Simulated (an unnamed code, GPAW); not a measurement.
CdS: GLLB-SC, run from Python

These are simulated results from GPAW 26.7.0, not measurements. The cell was built from a prototype and was relaxed with r2SCAN in plane waves (unnamed code). Not every such cell is a known phase. All runs are without spin polarisation.

The symmetry is F-43m (No. 216, cubic); a = 5.878 Å in the conventional setting, 25.39 Å³ an atom. Cd has 4 S at 2.55 Å; S has 4 Cd at 2.55 Å.

GLLB-SC is a model potential. Its fundamental gap is the Kohn-Sham gap plus a derivative discontinuity, which the script evaluates at the band edges among the listed k points. Its total energy isn't variational and serves nothing here.

Input script:

```python
import json
from ase import Atoms
from gpaw import GPAW, PW, FermiDirac

atoms = Atoms(['Cd', 'S'],
              cell=[[-0.0, 2.939215, 2.939215], [2.939215, 0.0, 2.939215], [2.939215, 2.939215, 0.0]],
              scaled_positions=[[-0.0, 0.0, 0.0], [0.25, 0.25, 0.25]],
              pbc=True)
calc = GPAW(mode=PW(400), xc='GLLBSC', kpts={'size': (6, 6, 6), 'gamma': True},
            occupations=FermiDirac(0.02), maxiter=100, legacy_gpaw=True, txt='gpaw.txt')
atoms.calc = calc
res = {'energy': atoms.get_potential_energy(force_consistent=True)}
res['electrons'] = calc.get_number_of_electrons()
res['k'] = calc.get_ibz_k_points().tolist()
res['levels'] = [calc.get_eigenvalues(kpt=i).tolist() for i in range(len(res['k']))]
points = [[0.0, 0.0, 0.0], [-0.5, -0.5, 0.0], [-0.375, -0.375, 0.25], [-0.375, 0.0, 0.375], [0.0, 0.0, 0.5], [-0.5, -0.25, 0.25]]
bands = calc.fixed_density(kpts=points, symmetry='off', nbands=round(res['electrons']) // 2 + 6, convergence={'bands': -2}, txt='bands.txt')
res['points'] = [bands.get_eigenvalues(kpt=i).tolist() for i in range(len(points))]
homo, lumo = bands.get_homo_lumo()
potential = calc.hamiltonian.xc.response.calculate_discontinuity_potential(homo, lumo)
res['discontinuity'] = bands.hamiltonian.xc.response.calculate_discontinuity(potential)
json.dump(res, open('results.json', 'w'))
print('free energy (eV):', round(res['energy'], 5))
```

Command: `python run.py`.

The log gpaw.txt, trimmed of paths, versions and times, then the last line on the terminal. An iter line gives the energy in eV and the logarithms of the changes of orbitals (plane waves alone) and density (c: converged):

```
___ ___ ___ _ _ _
 |   |   |_  | | | |

 | | | | | . | | | |

 |__ |  _|___|_____|  26.7.0
 |___|_|

Input parameters:
  kpts: {gamma: True,
         size: (6, 6, 6)}
  maxiter: 100
  mode: {ecut: 400.0,
         name: pw}
  occupations: {fixmagmom: False,
                name: fermi-dirac,
                width: 0.02}
  xc: GLLBSC

System changes: positions, numbers, cell, pbc, initial_charges, initial_magmoms

Initialize ...

species:
  Cd:
    name:    Cadmium
    Z:       48.0
    valence: 12
    core:    36
    charge:  0.0  # [|e|]
    compensation charges:
      type: gauss
      rc: 0.38  # [Å]
      lmax: 2
    cutoffs:
      filter: 2.12  # [Å]
      core: 2.62  # [Å]
    projectors
    | kind |    occ | energy [eV] | rcut [Å] |

    |------|--------|-------------|----------|

    |   5s |  2.000 |      -8.047 |    1.191 |

    |   5p |  0.000 |      -3.235 |    1.228 |

    |   4d | 10.000 |     -14.478 |    1.164 |

    |    s |        |      19.165 |    1.191 |

    |    p |        |      23.976 |    1.228 |

    |    d |        |      12.733 |    1.164 |

    Using partial waves for Cd as LCAO basis

  S:
    name:    Sulfur
    Z:       16.0
    valence: 6
    core:    10
    charge:  0.0  # [|e|]
    compensation charges:
      type: gauss
      rc: 0.24  # [Å]
      lmax: 2
    cutoffs:
      filter: 1.77  # [Å]
      core: 1.66  # [Å]
    projectors
    | kind |    occ | energy [eV] | rcut [Å] |

    |------|--------|-------------|----------|

    |   3s |  2.000 |     -20.260 |    0.974 |

    |   3p |  4.000 |     -10.120 |    0.979 |

    |    s |        |       6.952 |    0.974 |

    |    p |        |      17.091 |    0.979 |

    |    d |        |       0.000 |    0.900 |

    Using partial waves for S as LCAO basis

Reference energy: -162941.757266  # eV

Spin-paired calculation

Convergence criteria:
 Maximum [total energy] change in last 3 cyles: 0.0005 eV / valence electron
 Maximum integral of absolute [dens]ity change: 0.0001 electrons / valence electron
 Maximum integral of absolute [eigenst]ate change: 4e-08 eV^2 / valence electron
 Maximum number of scf [iter]ations: 100
 (Square brackets indicate name in SCF output, whereas a 'c' in
 the SCF output indicates the quantity has converged.)

Symmetries present (total): 24

  ( 1  0  0)  ( 1  0  0)  ( 1  0 -1)  ( 1  0 -1)  ( 1 -1  0)  ( 1 -1  0)
  ( 0  1  0)  ( 0  0  1)  ( 0  1 -1)  ( 0  0 -1)  ( 0 -1  1)  ( 0 -1  0)
  ( 0  0  1)  ( 0  1  0)  ( 0  0 -1)  ( 0  1 -1)  ( 0 -1  0)  ( 0 -1  1)

  ( 0  1  0)  ( 0  1  0)  ( 0  1 -1)  ( 0  1 -1)  ( 0  0  1)  ( 0  0  1)
  ( 1  0  0)  ( 0  0  1)  ( 1  0 -1)  ( 0  0 -1)  ( 1  0  0)  ( 0  1  0)
  ( 0  0  1)  ( 1  0  0)  ( 0  0 -1)  ( 1  0 -1)  ( 0  1  0)  ( 1  0  0)

  ( 0  0 -1)  ( 0  0 -1)  ( 0 -1  1)  ( 0 -1  1)  ( 0 -1  0)  ( 0 -1  0)
  ( 1  0 -1)  ( 0  1 -1)  ( 1 -1  0)  ( 0 -1  0)  ( 1 -1  0)  ( 0 -1  1)
  ( 0  1 -1)  ( 1  0 -1)  ( 0 -1  0)  ( 1 -1  0)  ( 0 -1  1)  ( 1 -1  0)

  (-1  1  0)  (-1  1  0)  (-1  0  1)  (-1  0  1)  (-1  0  0)  (-1  0  0)
  (-1  0  1)  (-1  0  0)  (-1  1  0)  (-1  0  0)  (-1  1  0)  (-1  0  1)
  (-1  0  0)  (-1  0  1)  (-1  0  0)  (-1  1  0)  (-1  0  1)  (-1  1  0)

216 k-points: 6 x 6 x 6 Monkhorst-Pack grid + [1/12,1/12,1/12]
16 k-points in the irreducible part of the Brillouin zone
       k-points in crystal coordinates                weights
   0:     0.00000000    0.00000000    0.00000000          1/216
   1:     0.16666667    0.16666667    0.00000000          6/216
   2:     0.16666667    0.16666667    0.16666667          8/216
   3:     0.33333333    0.16666667    0.16666667         12/216
   4:     0.33333333    0.33333333   -0.33333333         12/216
   5:     0.33333333    0.33333333    0.00000000          6/216
   6:     0.33333333    0.33333333    0.16666667         24/216
   7:     0.33333333    0.33333333    0.33333333          8/216
   8:     0.50000000    0.33333333   -0.33333333         24/216
   9:     0.50000000    0.33333333   -0.16666667         12/216
          ...
  15:     0.50000000    0.50000000    0.50000000          4/216

Wave functions: Plane wave expansion
  Cutoff energy: 400.000 eV
  Number of coefficients (min, max): 912, 941
  Pulay-stress correction: 0.000000 eV/Ang^3 (de/decut=0.000000)
  Using FFTW library
  ScaLapack parameters: grid=1x1, blocksize=None
  Wavefunction extrapolation:
    Improved wavefunction reuse through dual PAW basis

Occupation numbers: Fermi-Dirac:
  width: 0.0200  # eV

Eigensolver
   Davidson(niter=2)

Densities:
  Coarse grid: 20*20*20 grid
  Fine grid: 40*40*40 grid
  Total Charge: 0.000000

Density mixing:
  Method: separate
  Backend: msr1
  Linear mixing parameter: 0.05
  old densities: 10
  Width of damping distribution: 1.1
  Damping of long wavelength oscillations: 20

Hamiltonian:
  XC and Coulomb potentials evaluated on a 40*40*40 grid
  Using the GLLBSC Exchange-Correlation functional
  External potential:
    NoExternalPotential

XC parameters: GLLBSC functional being used consists of
  -----------------------------------------------------------------------
  | Weight | Module     | Description                                   |

  -----------------------------------------------------------------------
  |  1.000 | SCREENING  | GGA_X_PBE_SOL with 2 nearest neighbor stencil |

  |  1.000 | RESPONSE   | eps=0.0500 eV                                 |

  |  1.000 | XC         | GGA_C_PBE_SOL with 2 nearest neighbor stencil |

  -----------------------------------------------------------------------

Total number of cores used: 1

Number of atoms: 2
Number of atomic orbitals: 13
Number of bands in calculation: 13
Number of valence electrons: 18
Bands to converge: occupied

... initialized

Initializing position-dependent things.

Density initialized from atomic densities
Creating initial wave functions:
  13 bands from LCAO basis set
Positions:
   0 Cd     0.000000    0.000000    0.000000    ( 0.0000,  0.0000,  0.0000)
   1 S      1.469607    1.469607    1.469607    ( 0.0000,  0.0000,  0.0000)

Unit cell:
           periodic     x           y           z      points  spacing
  1. axis:    yes   -0.000000    2.939215    2.939215    20     0.1697
  2. axis:    yes    2.939215    0.000000    2.939215    20     0.1697
  3. axis:    yes    2.939215    2.939215    0.000000    20     0.1697

  Lengths:   4.156678   4.156678   4.156678
  Angles:   60.000000  60.000000  60.000000

Effective grid spacing dv^(1/3) = 0.1852

iter:   1    -7.723570
iter:   2    -7.513672   -0.88  -1.11
iter:   3    -7.091273   -0.99  -1.08
iter:   4    -6.987142   -1.71  -1.23
iter:   5    -6.903300   -1.15  -1.20
iter:   6    -6.677052   -2.33  -1.63
iter:   7    -6.692905   -4.12  -1.96
iter:   8    -6.725457   -2.82  -2.07
iter:   9    -6.725832   -4.34  -3.15
iter:  10    -6.719122c  -4.68  -3.03
iter:  11    -6.723777c  -5.32  -3.06
iter:  12    -6.723136c  -5.65  -3.83
iter:  13    -6.722933c  -6.69  -4.06c
iter:  14    -6.722729c  -7.24  -3.98
iter:  15    -6.722429c  -7.97c -4.34c

Converged after 15 iterations.

Energy contributions relative to reference atoms: (reference = -162941.757266)

Kinetic:        +47.472810
Potential:      -43.549899
External:        +0.000000
XC:             -11.010316
Entropy (-ST):   -0.000000
Local:           +0.364976
SIC:             +0.000000
--------------------------
Free energy:     -6.722429
Extrapolated:    -6.722429

GLLBSC response reference energy: 1.81435 eV (from HOMO)

Showing only first 2 kpts
 Kpt  Band  Eigenvalues  Occupancy
  0     7      1.81494    2.00000
  0     8      1.81494    2.00000
  0     9      3.40397    0.00000
  0    10      8.66059    0.00000

  1     7      1.32890    2.00000
  1     8      1.32890    2.00000
  1     9      4.90108    0.00000
  1    10      7.65728    0.00000

Fermi level: 3.03758

Gap: 1.589 eV
Transition (v -> c):
  (s=0, k=0, n=8, [0.00, 0.00, 0.00]) -> (s=0, k=0, n=9, [0.00, 0.00, 0.00])
No difference between direct/indirect transitions

free energy (eV): -6.72243
```

The gap in the log is over the mesh alone; results.json adds the listed points. GLLB-SC gives a gap of 2.30 eV (1.589 eV Kohn-Sham over the listed points plus 0.710 eV discontinuity). On the same cell, plane-wave PBE (unnamed code, 8×8×8 k points and the special points) gives a gap of 1.10 eV and r2SCAN a gap of 1.54 eV; on shared hosts these took about 2.6 and 6.6 core-seconds on the 2-atom cell. Semilocal gaps usually lie below measured ones.

Spin-orbit coupling is left out.
